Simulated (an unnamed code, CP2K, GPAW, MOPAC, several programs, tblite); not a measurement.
# Ga2SbP from cheap methods to r2SCAN

Aim: run Ga2SbP through methods of unlike cost and see what each gets, and at what price.

Program: MOPAC, tblite, CP2K, GPAW, the unnamed code (versions at each run). Level of theory: no spin polarisation, static lattice; gaps from single points on the cell relaxed beforehand with r²SCAN. These are calculated values, not measurements.

4 further runs of the same task are left out: 4 set aside as unsound or not needed.

## Step 1: Starting point

It takes space group R3m (No. 160, trigonal). The conventional cell has a = 4.100 Å, b = 4.100 Å, c = 20.136 Å, α = 90.00°, β = 90.00°, γ = 120.00°. P (site symmetry 3m) is surrounded by 4 Ga at 2.36 to 2.47 Å. Around Sb (site symmetry 3m) lie 4 Ga at 2.57 to 2.65 Å. Ga (site symmetry 3m) is surrounded by 3 P at 2.47 Å and 1 Sb at 2.65 Å. Around Ga (site symmetry 3m) lie 1 P at 2.36 Å and 3 Sb at 2.57 Å.

Coordinates:

```cif
data_structure
_symmetry_space_group_name_H-M 'R3m:H'
_symmetry_Int_Tables_number 160
_cell_length_a 4.1004
_cell_length_b 4.1004
_cell_length_c 20.1357
_cell_angle_alpha 90.000
_cell_angle_beta 90.000
_cell_angle_gamma 120.000
_cell_volume 293.19
loop_
_atom_site_label
_atom_site_type_symbol
_atom_site_symmetry_multiplicity
_atom_site_Wyckoff_symbol
_atom_site_fract_x
_atom_site_fract_y
_atom_site_fract_z
_atom_site_occupancy
P1 P 3 a 0.66667 0.33333 0.33302 1
Sb1 Sb 3 a 0.33333 0.66667 0.16626 1
Ga1 Ga 3 a 0.33333 0.66667 0.03468 1
Ga2 Ga 3 a 0.66667 0.33333 0.21603 1
```

The structure type (ordered alloy on zincblende lattice) is imposed and need not be the compound's stable one.

**Question.** The methods are PM6, PM7, GFN1-xTB (tblite), GFN2-xTB (tblite), PBE/DZVP, PBE/single-zeta, PBE/SZV, coarse PBE, PBE, r2SCAN. What gap does r2SCAN give on this cell, and which other methods (full PBE left aside) come nearest to r2SCAN and farthest in gap?

| quantity | value |
| --- | --- |
| r2SCAN | no gap, 24.43 Å³/atom, B₀ 66 GPa |
| gap: nearest and farthest of the other methods | GFN1-xTB (tblite), PBE/DZVP, PBE/single-zeta, PBE/SZV, coarse PBE (about 0.00 eV off); GFN2-xTB (tblite) (+0.88 eV) |

**Reading.** For the gap (full PBE left aside), GFN1-xTB (tblite), PBE/DZVP, PBE/single-zeta, PBE/SZV, coarse PBE tie for nearest to r2SCAN; GFN2-xTB (tblite) is farthest. A minimal basis or a coarse cutoff and mesh shifts results by its own error, so closeness to r2SCAN can be chance. Cluster runs see only the k-points that fold onto the zone centre, so their gaps can miss the band edges. PM7, PM6 ended in an unphysical state and are left out of the comparison. No volume is given for GFN2-xTB (tblite), PBE/DZVP, PBE/single-zeta, PBE/SZV, coarse PBE, which can hide a larger miss. Overlaps count as a gap of zero in the misses; they are PBE/DZVP -0.07, coarse PBE -0.03, PBE -0.08 eV. CPU times: 3.3 s (coarse PBE); r2SCAN itself, 56 s. GFN2-xTB (tblite) disagrees with r2SCAN even on whether there is a gap. Semilocal functionals can close a small real gap, so r2SCAN's «no gap» may be its own error. r2SCAN is a yardstick, not the truth. Spin-orbit coupling is left out throughout.

Hardware used for the timed runs behind this: 2 threads of Arm Neoverse V1. The hosts were shared, and the unnamed code was a development build.
